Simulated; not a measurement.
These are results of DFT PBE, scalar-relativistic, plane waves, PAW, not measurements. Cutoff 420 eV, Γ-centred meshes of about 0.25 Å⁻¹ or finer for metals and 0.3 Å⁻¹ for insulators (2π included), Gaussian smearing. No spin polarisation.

Temperature and zero-point effects are left out.

Compare these two cells of TaGe₃Pt₂, each relaxed at this level.

A.

```
CELL_PARAMETERS angstrom
4.36471 0.00000 0.00000
0.00000 4.36471 0.00000
0.00000 0.00000 5.97110
ATOMIC_POSITIONS crystal
Ta 0.50000 0.50000 0.00000
Ge 0.00000 0.00000 0.00000
Ge 0.50000 0.50000 0.50000
Ge 0.00000 0.00000 0.50000
Pt 0.50000 0.00000 0.76432
Pt 0.00000 0.50000 0.23568
```

B.

```
CELL_PARAMETERS angstrom
3.71932 0.00000 0.00000
0.00000 3.71932 0.00000
0.00000 0.00000 7.41304
ATOMIC_POSITIONS crystal
Ta 0.00000 0.00000 0.00000
Ge 0.00000 0.50000 0.35183
Ge 0.50000 0.00000 0.64817
Ge 0.50000 0.50000 0.00000
Pt 0.00000 0.50000 0.70122
Pt 0.50000 0.00000 0.29878
```

Task: Which form is favoured at zero pressure, and by what margin per atom?

Result: A is lower, by 142 meV/atom. A has space group P-4m2 (No. 115), 19.0 Å³/atom and no gap on its mesh; B has space group P-4m2 (No. 115), 17.1 Å³/atom and no gap. Counting Ge atoms around Pt and Ta (those within 1.25 times the shortest such distance or 1.15 times the sum of covalent radii; a plus sign parts nearer from farther groups), A has Ta 6, Pt 6 and B has Ta 4+4, Pt 7. The lower one is the more open, so pressure narrows the difference. Both come from trial cells of a structure search.

Spin–orbit coupling, which can matter for Pt and Ta, is left out. With atoms moved at random, A came back. B had no clear such test and can be a saddle point.

Wall-clock times, where recorded: PBE cell relaxation (2 runs, 6 atoms), 2.3 to 2.6 min each on one thread; PBE phonon run, 12 min on 3 threads. They ran on Intel Xeon Platinum 8375C (Ice Lake). Launch command of the longest: `dft run input.yaml --threads 3 --pin off --max-ram 7680MiB --backend cpu --events-out ev --progress --plain --runs-dir out`. This isn't a like-for-like benchmark. The hosts were shared, so the times are rough. The program was a development build.
